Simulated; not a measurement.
Level of theory: DFT PBE, scalar-relativistic, plane waves, PAW. Cutoff 420 eV, Γ-centred meshes of about 0.25 Å⁻¹ or finer for metals and 0.3 Å⁻¹ for insulators (2π included), Gaussian smearing. No spin polarisation.

A search over trial structures of Li4ZrN2 gave this relaxed cell.

```cif
data_structure
_symmetry_space_group_name_H-M 'P 1'
_symmetry_Int_Tables_number 1
_cell_length_a 3.3087
_cell_length_b 3.3087
_cell_length_c 9.0425
_cell_angle_alpha 90.000
_cell_angle_beta 90.000
_cell_angle_gamma 120.000
_cell_volume 85.73
loop_
_atom_site_label
_atom_site_type_symbol
_atom_site_fract_x
_atom_site_fract_y
_atom_site_fract_z
_atom_site_occupancy
Li1 Li 0.66667 0.33333 0.21975 1
Li2 Li 0.33333 0.66667 0.38710 1
Li3 Li 0.33333 0.66667 0.78025 1
Li4 Li 0.66667 0.33333 0.61290 1
Zr1 Zr 0.00000 0.00000 0.00000 1
N1 N 0.33333 0.66667 0.13758 1
N2 N 0.66667 0.33333 0.86242 1
```

Task: Is this structure dynamically stable?

Result: As far as tested, yes. The phonons on a 3×3×1 q mesh of the computed 7-atom cell show no imaginary mode. (Phonon run: 12×12×4 k mesh, Gaussian smearing of 0.10 eV.) After random moves of the atoms it relaxes back. The optical modes at Γ run from 184 to 535 cm⁻¹, and the highest mode on the mesh lies at 550 cm⁻¹. Li on its first site is surrounded by 3 N at 2.05 Å, 3 Li at 2.44 Å and 3 Zr at 2.76 Å; Li on its second site is surrounded by 1 N at 2.26 Å, 3 Li at 2.44 Å and 3 Li at 2.80 Å; Zr has 6 N at 2.28 Å, 6 Li at 2.76 Å and 6 Zr at 3.31 Å; N has 3 Li at 2.05 Å, 1 Li at 2.26 Å and 3 Zr at 2.28 Å. The phonon run warned that its eigensolver hadn't fully converged.

Phonons of metals hang on the k mesh and the smearing.

Wall-clock times, where recorded: PBE cell relaxation (7 atoms), 29 s on one thread; PBE phonon run, 2.9 min on 3 threads. They ran on AMD EPYC 9R45 (Zen 5). Launch command of the longer: `dft run input.yaml --threads 3 --pin off --max-ram 7680MiB --backend cpu --events-out ev --progress --plain --runs-dir out`. This isn't a like-for-like benchmark. The hosts were shared, so the times are rough. The program was a development build.
